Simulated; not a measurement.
The calculation used DFT PBE, scalar-relativistic, plane waves, PAW. All cells share a 420 eV cutoff and Γ-centred k meshes spaced at most about 0.3 Å⁻¹ (2π included). No spin polarisation.

All energies are static (0 K, no zero-point motion).

Question: Which of these relaxed structures of Be3CdO4 is the lowest in energy?
A.

```cif
data_structure
_symmetry_space_group_name_H-M 'Ama2'
_symmetry_Int_Tables_number 40
_cell_length_a 8.6572
_cell_length_b 7.9138
_cell_length_c 4.5237
_cell_angle_alpha 90.000
_cell_angle_beta 90.000
_cell_angle_gamma 90.000
_cell_volume 309.93
loop_
_atom_site_label
_atom_site_type_symbol
_atom_site_symmetry_multiplicity
_atom_site_Wyckoff_symbol
_atom_site_fract_x
_atom_site_fract_y
_atom_site_fract_z
_atom_site_occupancy
Be1 Be 4 a 0.50000 0.00000 0.97239 1
Be2 Be 8 c 0.57177 0.16657 0.50439 1
Cd1 Cd 4 b 0.75000 0.35232 0.98729 1
O1 O 8 c 0.54133 0.33426 0.30269 1
O2 O 4 a 0.50000 0.00000 0.31320 1
O3 O 4 b 0.75000 0.15021 0.61312 1
```

B.

```cif
data_structure
_symmetry_space_group_name_H-M 'R3:H'
_symmetry_Int_Tables_number 146
_cell_length_a 6.6454
_cell_length_b 6.6454
_cell_length_c 7.3878
_cell_angle_alpha 90.000
_cell_angle_beta 90.000
_cell_angle_gamma 120.000
_cell_volume 282.54
loop_
_atom_site_label
_atom_site_type_symbol
_atom_site_symmetry_multiplicity
_atom_site_Wyckoff_symbol
_atom_site_fract_x
_atom_site_fract_y
_atom_site_fract_z
_atom_site_occupancy
Be1 Be 9 b 0.00922 0.23024 0.37986 1
Cd1 Cd 3 a 0.00000 0.00000 0.79799 1
O1 O 3 a 0.00000 0.00000 0.32138 1
O2 O 9 b 0.25030 0.93903 0.58035 1
```

Answer: A. The other, B, lies 122 meV/atom higher. Forms: A Ama2; B R3. Counting O atoms around Be and Cd (those within 1.25 times the shortest such distance or 1.15 times the sum of covalent radii; a slash parts the counts of unlike sites): A has Be 3/4, Cd 6; B has Be 3, Cd 6. Origin: A, invented, then shaken at random and relaxed again; B, invented.

Cells relaxed within their symmetry can be saddle points. Some candidate types were left out of the draw beforehand, so a known form may be missing.
